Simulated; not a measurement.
The calculation used DFT PBE, scalar-relativistic, plane waves, PAW. All cells share a 420 eV cutoff and Γ-centred k meshes spaced at most about 0.3 Å⁻¹ (about 0.25 or finer for metals, 2π included). No spin polarisation.

These are static total energies at zero pressure.

Question: Which of these relaxed structures of As2Se is the lowest in energy?
A.

```xyz
3
Lattice="0.0000 3.2602 3.2602 3.2602 0.0000 3.2602 3.2602 3.2602 0.0000" Properties=species:S:1:pos:R:3 pbc="T T T"
As    4.8903    4.8903    4.8903
As    3.2602    3.2602    3.2602
Se    0.0000    0.0000    0.0000
```

B.

```xyz
3
Lattice="-1.8879 1.8879 4.7099 1.8879 -1.8879 4.7099 1.8879 1.8879 -4.7099" Properties=species:S:1:pos:R:3 pbc="T T T"
As    0.0000    0.0000    6.7981
As    0.0000    0.0000    2.6216
Se    0.0000    0.0000    0.0000
```

C.

```xyz
3
Lattice="3.4552 -1.8880 0.0000 3.4552 1.8880 0.0000 -0.9014 0.0000 5.0807" Properties=species:S:1:pos:R:3 pbc="T T T"
As    3.6302    0.0000    4.3775
As    2.3787    0.0000    0.7032
Se   -0.4507    0.0000    2.5404
```

D.

```xyz
6
Lattice="3.7551 0.0000 0.0000 0.0000 9.8215 0.0000 0.0000 0.0000 4.9205" Properties=species:S:1:pos:R:3 pbc="T T T"
As    1.8775    3.0914    4.3496
As    1.8775    6.7301    4.3496
As    0.0000    8.0021    0.5709
As    0.0000    1.8193    0.5709
Se    1.8775    4.9107    1.0327
Se    0.0000    0.0000    3.8878
```

Answer: D. The next of these, C, lies 100 meV/atom higher. Forms: D Pmmn; C C2/m; B I4/mmm; A F-43m. Counting Se atoms around As (those within 1.25 times the shortest such distance or 1.15 times the sum of covalent radii, 1.27 where that leaves under three; a plus sign parts nearer from farther groups; the shortest distance is added where it exceeds 1.18 times the sum of covalent radii; a slash parts the counts of unlike sites): D has As 1; C has As 2+1; B has As 1; A has As 4 from 2.8 Å/6 from 3.3 Å. D holds As–As chains (shortest 2.54 Å); C holds As–As nets (shortest 2.57 Å) (bonds between like non-metal atoms; other contacts aren't counted). All come from invented guesses. The lowest form computed isn't among them: it has space group P-3m1 (No. 164), 24.1 Å³/atom and lies 37 meV/atom below the best shown.

No dispersion correction is applied, so the spacing and binding between layers, chains or molecules are poorly described (Pmmn), and this can change margins and order among such cells. Cells relaxed within their symmetry can be saddle points. Some types were kept out of the candidates beforehand, so the set may lack a known form.
